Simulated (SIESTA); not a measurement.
A run of SIESTA 5.4.2:

File SbAs.fdf:

```
SystemName                      SbAs
SystemLabel                     SbAs
NumberOfSpecies                 2
NumberOfAtoms                   2
%block ChemicalSpeciesLabel
  1  51 Sb
  2  33 As
%endblock ChemicalSpeciesLabel
%include structure.fdf

%block kgrid.MonkhorstPack
    5   0   0  0.0
    0   5   0  0.0
    0   0   5  0.0
%endblock kgrid.MonkhorstPack
XC.Functional                   GGA
XC.Authors                      PBE
PAO.BasisSize                   DZP
PAO.EnergyShift                 0.002 Ry
Mesh.Cutoff                     500 Ry
OccupationFunction              FD
ElectronicTemperature           0.05 eV
MaxSCFIterations                120
SCF.MustConverge                false
SCF.Mixer.Method                Pulay
SCF.Mixer.Weight                0.25
SCF.Mixer.History               8
SCF.DM.Tolerance                5.0e-05
SCF.H.Tolerance                 1.0e-03 eV
WriteForces                     true
Charge.Mulliken                 end
Charge.Hirshfeld                end
Charge.Voronoi                  end
SaveRho                         true
SaveElectrostaticPotential      true
%block ProjectedDensityOfStates
  EF -25.0 5.0 0.1 201 eV
%endblock ProjectedDensityOfStates
%block PDOS.kgrid.MonkhorstPack
    8   0   0  0.0
    0   8   0  0.0
    0   0   8  0.0
%endblock PDOS.kgrid.MonkhorstPack
```

Contents of structure.fdf:

```
LatticeConstant                 1.0 Ang
%block LatticeVectors
     0.0007280000     3.1881720000     3.1881720000
     3.1881720000     0.0007280000     3.1881720000
     3.1881720000     3.1881720000     0.0007280000
%endblock LatticeVectors
AtomicCoordinatesFormat         Fractional
%block AtomicCoordinatesAndAtomicSpecies
     0.7500010000     0.7500010000     0.7500010000  1  Sb
    -0.0000010000    -0.0000010000    -0.0000010000  2  As
%endblock AtomicCoordinatesAndAtomicSpecies
```

Potentials or basis: PseudoDojo 0.4 standard (PBE files), DZP (energy shift 0.002 Ry).

Command:

```bash
$ siesta < SbAs.fdf > SbAs.out 2>&1
```

Hardware: 1 thread of AMD EPYC 7B13 (Zen 3), on a shared host.

Task: Estimate the wall time of this run.

Result: Wall time 23 s on 1 thread of AMD EPYC 7B13 (Zen 3) (shared host), peak memory 0.25 GiB. Counts: scf iterations 9, k points 63, bands 36.
